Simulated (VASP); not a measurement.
# SnGe7 (Amm2) in VASP: further runs, part 2 of 2

VASP 6.6.1. Earlier steps stand in the parts before.

## Step 4: Band structure, PBEsol

Contents of INCAR:

```
PREC = Accurate
ENCUT = 520
EDIFF = 1E-6
ISMEAR = 0
SIGMA = 0.03
LREAL = F
LASPH = T
NELM = 80
ALGO = Fast
ISIF = 2
LWAVE = F
LCHARG = F
GGA = PS
NBANDS = 126
ICORELEVEL = 1
LUSENCCL = F
```

Contents of KPOINTS:

```
Automatic mesh
0
Gamma
  6 6 6
```

Contents of POSCAR:

```
SnGe7                                   
1.0
   -0.0063260846      5.7871292686     -5.8003694929
    5.7808031840      5.7808031840      0.0000000000
    5.7871292686     -0.0063260846     -5.8003694929
  Sn              Ge            
     2    14
Direct
     0.5003662317973888    0.9996337682026112    0.5003662317973888
     0.5003662317973888    0.4996337682026111    0.5003662317973888
     0.0003513471570638    0.0000246602591273    0.4995993323246887
     0.0003513471570638    0.5000246602591273    0.4995993323246887
     0.4995993323246887    0.0000246602591273    0.0003513471570638
     0.4995993323246887    0.5000246602591273    0.0003513471570638
     0.0005399900439415    0.9994600099560583    0.0005399900439415
     0.0005399900439415    0.4994600099560585    0.0005399900439415
     0.3653837940120745    0.3846162059879255    0.3653837940120745
     0.3653837940120745    0.8846162059879255    0.3653837940120745
     0.8883275280058222    0.3708155367406486    0.3700413985128879
     0.8883275280058222    0.8708155367406487    0.3700413985128879
     0.3700413985128879    0.3708155367406486    0.8883275280058222
     0.3700413985128879    0.8708155367406487    0.8883275280058222
     0.8753903781461397    0.3746096218538602    0.8753903781461397
     0.8753903781461397    0.8746096218538603    0.8753903781461397
```

Contents of KPOINTS_OPT:

```
explicit points
6
Reciprocal
 0.0000000000  0.0000000000  0.0000000000 1
 0.3750000000  0.3750000000  0.7500000000 1
 0.5000000000  0.5000000000  0.5000000000 1
 0.6250000000  0.2500000000  0.6250000000 1
 0.5000000000  0.2500000000  0.7500000000 1
 0.5000000000  0.0000000000  0.5000000000 1
```

Potentials or basis: VASP PAW PBE potentials, release 64 (Sn_d, Ge_d).

Run with:

```console
$ cat potpaw_PBE.64/Sn_d/POTCAR potpaw_PBE.64/Ge_d/POTCAR > POTCAR
$ mpirun -np 1 vasp_std > vasp.out
```

OUTCAR:

```text
PREC = Accurate
   ENCUT = 520
   EDIFF = 1E-6
   ISMEAR = 0
   LREAL = F
   LASPH = T
   NELM = 80
   ISIF = 2
   GGA = PS

 ion  position               nearest neighbor table
   1  0.500  1.000  0.500-   9 2.57  10 2.57  12 2.60  14 2.60
   2  0.500  0.500  0.500-  10 2.57   9 2.57  11 2.60  13 2.60
   3  0.000  0.000  0.500-  10 2.44  11 2.48  12 2.48  16 2.51
   4  0.000  0.500  0.500-   9 2.44  11 2.48  12 2.48  15 2.51
   5  0.500  0.000  0.000-  10 2.44  13 2.48  14 2.48  16 2.51
   6  0.500  0.500  0.000-   9 2.44  13 2.48  14 2.48  15 2.51
[... 8 lines left out ...]
  15  0.875  0.375  0.875-   7 2.51   8 2.51   4 2.51   6 2.51
  16  0.875  0.875  0.875-   7 2.51   8 2.51   3 2.51   5 2.51

  LATTYP: Found a body centered orthorhombic cell.
 ALAT       =     8.1752902642
 B/A-ratio  =     1.0021886525
 C/A-ratio  =     1.4190002570

  Lattice vectors:

 A1 = (   5.7871292686,  -0.0063260846,   5.8003694929)
 A2 = (  -5.7871292686,   0.0063260846,   5.8003694929)
 A3 = (   0.0063260846,  -5.7871292686,  -5.8003694929)

Analysis of symmetry for initial positions (statically):
=====================================================================
 Subroutine PRICEL returns following result:

  LATTYP: Found a base centered orthorhombic cell.
 ALAT       =     8.1931831335
 B/A-ratio  =     1.4159013410
 C/A-ratio  =     0.4989080636

  Lattice vectors:

 A1 = (   2.8967276766,  -2.8967276766,   5.8003694929)
 A2 = (   2.8967276766,  -2.8967276766,  -5.8003694929)
 A3 = (   2.8904015920,   2.8904015920,   0.0000000000)

   2 primitive cells build up your supercell.

 Routine SETGRP: Setting up the symmetry group for a
 body centered orthorhombic supercell.

 Subroutine GETGRP returns: Found  4 space group operations
 (whereof  4 operations were pure point group operations)
 out of a pool of  8 trial point group operations.

The static configuration has the point symmetry C_2v.

Analysis of symmetry for dynamics (positions and initial velocities):
=====================================================================
 Subroutine PRICEL returns following result:

  LATTYP: Found a base centered orthorhombic cell.
 ALAT       =     8.1931831335
 B/A-ratio  =     1.4159013410
 C/A-ratio  =     0.4989080636

  Lattice vectors:

 A1 = (   2.8967276766,  -2.8967276766,   5.8003694929)
 A2 = (   2.8967276766,  -2.8967276766,  -5.8003694929)
 A3 = (   2.8904015920,   2.8904015920,   0.0000000000)

   2 primitive cells build up your supercell.

 Routine SETGRP: Setting up the symmetry group for a
 body centered orthorhombic supercell.

 Subroutine GETGRP returns: Found  4 space group operations
 (whereof  4 operations were pure point group operations)
 out of a pool of  8 trial point group operations.

The dynamic configuration has the point symmetry C_2v.
[... 94 lines left out ...]
   number of dos      NEDOS =    301   number of ions     NIONS =     16
   total plane-waves  NPLWV = 262144
   dimension x,y,z NGX =    64 NGY =   64 NGZ =   64
   dimension x,y,z NGXF=   128 NGYF=  128 NGZF=  128
   ions per type =               2  14
   NGX,Y,Z   is equivalent  to a cutoff of  12.99, 13.01, 12.99 a.u.
   NGXF,Y,Z  is equivalent  to a cutoff of  25.97, 26.03, 25.97 a.u.
 SYSTEM =  unknown system
   PREC   = accura    normal or accurate (medium, high low for compatibility)
   ISTART =      0    job   : 0-new  1-cont  2-samecut
   ICHARG =      2    charge: 1-file 2-atom 10-const
   ISPIN  =      1    spin polarized calculation?
   LNONCOLLINEAR =      F non collinear calculations
   LSORBIT =      F    spin-orbit coupling
   LASPH  =      T    aspherical Exc in radial PAW
   ENCUT  =  520.0 eV  38.22 Ry    6.18 a.u.  15.23 15.20 15.23*2*pi/ulx,y,z
   NELM   =     80;   NELMIN=  2; NELMDL= -5     # of ELM steps
   EDIFF  = 0.1E-05   stopping-criterion for ELM
   LREAL  =      F    real-space projection
   EDIFFG = 0.1E-04   stopping-criterion for IOM
   NSW    =      0    number of steps for IOM
   IBRION =     -1    ionic relax: 0-MD 1-quasi-New 2-CG
   NFREE  =      0    steps in history (QN), initial steepest desc. (CG)
   ISIF   =      2    stress and relaxation
   ISYM   =      2    0-nonsym 1-usesym 2-fastsym
   POTIM  = 0.5000    time-step for ionic-motion
   TEBEG  =    0.0;   TEEND  =   0.0 temperature during run
   PSTRESS=    0.0 pullay stress
   NELECT =     224.0000    total number of electrons
   NUPDOWN=      -1.0000    fix difference up-down
   EMIN   =  10.00;   EMAX   =-10.00  energy-range for DOS
   EFERMI =   0.00;   METHOD = LEGACY
   ISMEAR =     0;   SIGMA  =   0.03  broadening in eV -4-tet -1-fermi 0-gaus
   EFERMI_NEDOS =   21; number of points for ismear=-14 and -15
   IALGO  =     68    algorithm
   IMIX   =      4    mixing-type and parameters
     AMIX     =   0.40;   BMIX     =  1.00
     AMIX_MAG =   1.60;   BMIX_MAG =  1.00
  volume/ion in A,a.u.               =      24.28       163.87
  Fermi-wavevector in a.u.,A,eV,Ry     =   1.362554  2.574853 25.259936  1.856553
  Thomas-Fermi vector in A             =   2.489033
   LORBIT       =      0    0 simple, 1 ext, 2 COOP (PROOUT), +10 PAW based schemes
   GGA     = PS    functional components
   LHFCALC =     F    Hartree Fock is set to
   AEXX    =    0.0000 exact exchange contribution
   IVDW    =     0    specifies the selected vdW correction
   LEPSILON=     F    determine dielectric tensor
   LRPA    =     F    only Hartree local field effects (RPA)
 non-spin polarized calculation
 RMM-DIIS sequential band-by-band and
 Gauss-broadening in eV      SIGMA  =   0.03
  energy-cutoff  :      520.00
  volume of cell :      388.52
 maximum number of plane-waves:     10483
 NGX is ok and might be reduce to    64
   NGX = 31   NGY = 31   NGZ = 31

 number of electron     223.9999967 magnetization

 Free energy of the ion-electron system (eV)
  ---------------------------------------------------
  ext. energy  EPLUGINS =         0.00000000
  ---------------------------------------------------
  free energy    TOTEN  =       -77.04857770 eV

  energy without entropy =      -77.04755281  energy(sigma->0) =      -77.04806525

 the core state eigenenergies are
   1-  1s -28997.8230  2s  -4369.3603  2p  -3920.9770  3s   -835.5727  3p   -689.1201
       3d   -463.8383  4s   -124.4465  4p    -80.2189
   2-  1s -28997.8230  2s  -4369.3603  2p  -3920.9770  3s   -835.5727  3p   -689.1201
       3d   -463.8383  4s   -124.4465  4p    -80.2189
   3-  1s -10950.3330  2s  -1362.1341  2p  -1188.9994  3s   -158.9777  3p   -106.1045

   4-  1s -10950.3330  2s  -1362.1341  2p  -1188.9994  3s   -158.9777  3p   -106.1045

   5-  1s -10950.3330  2s  -1362.1341  2p  -1188.9994  3s   -158.9777  3p   -106.1045
[... 19 lines left out ...]
  15-  1s -10950.4276  2s  -1362.2172  2p  -1189.0840  3s   -159.0521  3p   -106.1785

  16-  1s -10950.4276  2s  -1362.2172  2p  -1189.0840  3s   -159.0521  3p   -106.1785

 E-fermi :   4.8615     XC(G=0):  -9.9156

 val. band max:        4.8549633844   @ k =   0.1667   0.0000   0.0000
 cond. band min:       4.8645334270   @ k =  -0.1667   0.0000   0.1667
 fundamental gap:      0.0095700427
 Fermi energy:         4.8614938079

 k-point     1 :       0.0000    0.0000    0.0000
  band No.  band energies     occupation
      1     -19.9770      2.00000
      2     -19.9731      2.00000
      3     -19.9647      2.00000
      4     -19.9600      2.00000
      5     -19.9548      2.00000
      6     -19.9517      2.00000
[... 3037 lines left out ...]
    123       8.0038      0.00000
    124       8.1035      0.00000

 [... further k-points ...]

 [bands above 124 left out]

------------------------ aborting loop because EDIFF is reached ----------------------------------------

  FORCE on cell =-STRESS in cart. coord.  units (eV):
  Direction    XX          YY          ZZ          XY          YZ          ZX
  --------------------------------------------------------------------------------------
  -------------------------------------------------------------------------------------
  Total       -0.0875814     -0.0875814     -0.0901084     -0.0031061      0.0000000      0.0000000
  in kB       -0.3611694     -0.3611694     -0.3715903     -0.0128089      0.0000000      0.0000000
  external PRESSURE =      -0.3646430 kB  Pullay stress =       0.0000000 kB

 VOLUME and BASIS-vectors are now :
 -----------------------------------------------------------------------------
  energy-cutoff  :      520.00
  volume of cell :      388.52
      direct lattice vectors                 reciprocal lattice vectors
    -0.006326085  5.787129269 -5.800369493    -0.086304281  0.086304281 -0.086201405
     5.780803184  5.780803184  0.000000000     0.086493171  0.086493171  0.086201405
     5.787129269 -0.006326085 -5.800369493     0.086304281 -0.086304281 -0.086201405

 POSITION                                       TOTAL-FORCE (eV/Angst)
 -----------------------------------------------------------------------------------
      8.67120      8.67120     -5.80462         0.000000      0.000000     -0.001144
      5.78080      5.78080     -5.80462         0.000000      0.000000     -0.001144
      2.89139     -0.00098     -2.89990         0.001995     -0.001995      0.002273
      5.78179      2.88942     -2.89990         0.001995     -0.001995      0.002273
     -0.00098      2.89139     -2.89990        -0.001995      0.001995      0.002273
      2.88942      5.78179     -2.89990        -0.001995      0.001995      0.002273
[... 8 lines left out ...]
      7.22600      7.22600    -10.15518         0.000000      0.000000     -0.003889
     10.11641     10.11641    -10.15518         0.000000      0.000000     -0.003889
 -----------------------------------------------------------------------------------
    total drift:                                0.000001      0.000001     -0.001615

  FREE ENERGIE OF THE ION-ELECTRON SYSTEM (eV)
  ---------------------------------------------------
  free  energy   TOTEN  =       -77.0485776958 eV

  energy  without entropy=      -77.0475528060  energy(sigma->0) =      -77.04806525
```

It took 37 min on 1 × NVIDIA H100 80GB with 1 thread of AMD EPYC 7R13 (Zen 3), shared host; peak memory 3.5 GiB.

Results:

```yaml
Free_energy: -77.0486 eV
Pressure: 0.0 GPa
Largest_force: 0.005 eV/Å
Band_gap_along_the_path: none (metal or under the smearing width)
```

Forces in eV/Å, atoms in the order of the input:
```
Sn   0.000  0.000 -0.001
Sn   0.000  0.000 -0.001
Ge   0.002 -0.002  0.002
Ge   0.002 -0.002  0.002
Ge  -0.002  0.002  0.002
Ge  -0.002  0.002  0.002
Ge   0.000  0.000 -0.002
Ge   0.000  0.000 -0.002
Ge   0.000  0.000  0.005
Ge   0.000  0.000  0.005
Ge   0.002 -0.002 -0.001
Ge   0.002 -0.002 -0.001
Ge  -0.002  0.002 -0.001
Ge  -0.002  0.002 -0.001
Ge   0.000  0.000 -0.004
Ge   0.000  0.000 -0.004
```

Core levels (eV, on the scale of the bands):
```csv
atom,levels
1 Sn,"1s -28997.8, 2s -4369.4, 2p -3921.0, 3s -835.6, 3p -689.1, 3d -463.8, 4s -124.4, 4p -80.2"
2 Sn,"1s -28997.8, 2s -4369.4, 2p -3921.0, 3s -835.6, 3p -689.1, 3d -463.8, 4s -124.4, 4p -80.2"
3 Ge,"1s -10950.3, 2s -1362.1, 2p -1189.0, 3s -159.0, 3p -106.1"
4 Ge,"1s -10950.3, 2s -1362.1, 2p -1189.0, 3s -159.0, 3p -106.1"
5 Ge,"1s -10950.3, 2s -1362.1, 2p -1189.0, 3s -159.0, 3p -106.1"
6 Ge,"1s -10950.3, 2s -1362.1, 2p -1189.0, 3s -159.0, 3p -106.1"
```

Caveat: the PAW data sets were made with another functional, which shifts forces and pressure a little; spin-orbit coupling is left out, which moves the levels of the heavy elements.
